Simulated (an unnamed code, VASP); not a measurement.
# Si in VASP and in the unnamed code

The input POSCAR:

```
Si
1.0
    0.0000000000      2.7200000000      2.7200000000
    2.7200000000      0.0000000000      2.7200000000
    2.7200000000      2.7200000000      0.0000000000
Si
2
Direct
    0.0000000000      0.0000000000      0.0000000000
    0.2500000000      0.2500000000      0.2500000000
```

The input INCAR.step1:

```
PREC = Accurate
ENCUT = 600
ISMEAR = 0
SIGMA = 0.02
LREAL = False
LASPH = True
NELM = 100
GGA = PE
ALGO = Normal
EDIFF = 1E-4
LWAVE = True
LCHARG = False
```

The input INCAR.step2:

```
PREC = Accurate
ENCUT = 600
EDIFF = 1E-6
ISMEAR = 0
SIGMA = 0.02
LREAL = False
LASPH = True
NELM = 100
ALGO = Normal
ISIF = 3
LWAVE = False
LCHARG = False
METAGGA = R2SCAN
LMIXTAU = True
IBRION = 2
NSW = 100
EDIFFG = -0.002
ISTART = 1
```

Contents of KPOINTS:

```
regular mesh
0
Gamma
  10 10 10
```

Input for the unnamed code:

```yaml
crystal:
  lattice:
    - [0.0, 2.72, 2.72]
    - [2.72, 0.0, 2.72]
    - [2.72, 2.72, 0.0]
  atoms:
    - { symbol: Si, position: [0.0, 0.0, 0.0] }
    - { symbol: Si, position: [0.25, 0.25, 0.25] }
basis:
  ecutwfc: 500
kpoints:
  mp_grid: { grid: [10, 10, 10] }
hamiltonian:
  xc: r2scan
  pseudopotentials: { kind: paw, paw: { folder: soft_1 } }
scf:
  occupations: { method: gaussian, width: 0.02 }
output:
  forces: true
  stress: true
  eigenvalues: true
relax:
  adjacent_minimum: "off"
  f_tol: 0.002
  max_steps: 80
  cell: { stress_tol: 0.02 }
```

The cell was built by a generator and needn't be a form met in nature.

Alike in both runs: task relaxation of cell and atoms; functional r2SCAN; k mesh 10 × 10 × 10; occupations gaussian, width 0.02 eV; no spin polarisation.

|  | VASP | unnamed code |
| --- | --- | --- |
| version | VASP 6.6.1 | unnamed code |
| potentials or method | VASP PAW PBE potentials, release 64 (Si) | scalar-relativistic, plane waves, PAW |
| plane-wave cutoff (eV) | 600 | 500 |
| valence electrons in the cell | 8 | 8 |

```tsv
	VASP	unnamed code	unnamed code less VASP
gap on the k mesh at the Fermi level, each at its own relaxed structure (eV)	0.79	0.78	-0.010
relaxed volume (Å³/atom)	20.12	20.17	+0.044
relaxed cell length with the largest relative difference (Å)	3.847	3.849	+0.0028
```

Caveats: the relaxation stopped at its first step, so nothing moved; the PAW data sets were made with another functional, which shifts forces and pressure a little (VASP). r2SCAN opens gaps a little over a GGA but as a rule still falls short of measured ones. A k mesh can miss the band edges.

How long it took:

|  | VASP | unnamed code |
| --- | --- | --- |
| wall time | not given | 1.7 s |
| run on | 1 core | 4 threads |
| processor | Intel Xeon 6975P-C (Granite Rapids) | Intel Xeon 6975P-C (Granite Rapids) |
| launch command | `mpirun -np 1 vasp_std > vasp.out` | `dft run input.yaml --threads 4 --pin off --max-ram 10240MiB --backend cpu --events-out ev --progress --plain --runs-dir out` |

Each run was timed once on a shared host, so it is rough. The unnamed code's time covers its whole relaxation, of 4 steps. The unnamed code was a development build.
